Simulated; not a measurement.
Crystal: TePd.

```
Pd Te
1.0
     4.03477    0.00000    0.00000
    -2.01739    3.49422    0.00000
     0.00000    0.00000    3.93774
Pd Te
1 1
Direct
  0.00000 0.00000 0.00000
  0.66667 0.33333 0.50000
```

Measurements of this composition are mostly on another form, of space group No. 194.

Base run:

```yaml
Program: an electronic-structure code
Functional: LDA
Potentials_or_basis: built-in PAW
Cutoff: 420 eV
Density_cutoff: 1680 eV
k_mesh: 5 × 5 × 5
Occupations: gaussian, width 0.05 eV
Spin: collinear spin, program default start
Hubbard_terms: Pd d U = 4 eV
```

Its results: band gap on the k mesh none (metal or under the smearing width); pressure -15.7 GPa; net moment 0.00 μB per cell.

Task: The run is repeated on the same cell with these changes: functional from LDA to PBEsol. What comes out?

Result: Band gap on the k mesh none (metal or under the smearing width); pressure -14.1 GPa; net moment 0.00 μB per cell.

PBEsol binds less tightly than LDA, so the same cell stands under more pressure.

Caveats: the magnetic or orbital state may not be the lowest; the PAW data sets come from PBE, with cores solved anew for the run's functional, which leaves a small shift of forces and pressure; the U is typed as a test and isn't derived for this compound.

Not every run made on this cell is shown here.

Wall times with 2 atoms in the input: LDA+U single point, 2.1 s; PBEsol+U single point, 2.5 s. They ran on 2 threads of Arm Neoverse V2. Launch command: `dft run input.yaml --threads 2 --pin off --max-ram 5632MiB --backend cpu --events-out ev --progress --plain --runs-dir out`. This isn't a like-for-like benchmark. The hosts were shared, and the program was a development build.
